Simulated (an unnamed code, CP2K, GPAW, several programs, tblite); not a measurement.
**Ag2BrCl (ordering on rocksalt): methods side by side**

Ag2BrCl, ordered on the rocksalt lattice (R-3m) with 4 atoms a cell, relaxed with r2SCAN in the unnamed code, was computed with several methods. Space group R-3m (No. 166), trigonal; conventional cell a = 4.015 Å, c = 19.552 Å, 22.75 Å³ an atom. Around Cl lie 6 Ag at 2.79 Å; around Br lie 6 Ag at 2.87 Å; around Ag lie 3 Cl at 2.79 Å and 3 Br at 2.87 Å. No spin polarisation. The prototype was imposed, so other structures may be more stable.

```
Cl Br Ag
1.0
     2.00768    1.15914    6.51735
    -2.00768    1.15914    6.51735
     0.00000   -2.31827    6.51735
Cl Br Ag
1 1 2
Direct
  0.00000 0.00000 0.00000
  0.50000 0.50000 0.50000
  0.25361 0.25361 0.25361
  0.74639 0.74639 0.74639
```

Gaps and times are for a single point on this cell; volume and bulk modulus come from each method's own relaxation or energy curve at fixed shape, which is too stiff where a cell has free coordinates or axes. Times are rough, from shared hosts (Arm Neoverse V2), and each method has its own mesh and cell size. A double dagger marks a value from a curve with shape and coordinates held. GFN1-xTB (tblite), GFN2-xTB (tblite) treat a cluster of cells at its zone centre, which samples few k points: where these miss a band edge, the gap comes out too large for that reason alone. Gaps from k meshes are read at a limited set of points (mesh, symmetry points, PBE's band edges), so each method's own least gap may be somewhat smaller. xTB and the PM methods were fitted mostly to molecules, and can miss a solid's gap by electronvolts. Minimal bases can be far off for gaps. GLLB-SC's gap includes the derivative discontinuity. d marks a direct gap, i an indirect one (no mark: not told apart), a dash a value that wasn't computed or didn't pass its checks.

```tsv
method	kind	gap (eV)	own volume (Å³/atom)	bulk modulus (GPa)	atoms computed	processor time
light PBE (260 eV and a coarse mesh)	light plane-wave	0.81 d	–	–	4	1.4 s
GFN1-xTB (tblite)	tight binding	1.78	23.51‡	57‡	108	–
PBE	semilocal	0.74 d	23.48	40‡	4	8.2 s
GFN2-xTB (tblite)	tight binding	4.54	22.35‡	52‡	108	–
PBE/SZV (CP2K)	small basis	0.61 d	–	–	4	–
r2SCAN	semilocal	1.32 d	22.75	48‡	4	22 s
PBE/single zeta (GPAW)	small basis	0.38 d	–	–	4	–
PBE/DZVP (CP2K)	small basis	0.74 d	23.90‡	39‡	4	–
GLLB-SC (GPAW)	model potential	2.01	–	–	4	–
```

Against r2SCAN (1.32 eV) and with closed or daggered gaps left aside, the nearest gap at the points sampled is that of GFN1-xTB (tblite) (+0.46 eV) and the farthest that of GFN2-xTB (tblite) (+3.22 eV). r2SCAN is only a yardstick of convenience: semilocal gaps usually lie below measured ones, which GLLB-SC and hybrids aim to mend.

Volumes against r2SCAN's: PBE +3.2 %.

Runs without a result: PM7 (MOPAC) (single point).

Spin-orbit coupling is left out.
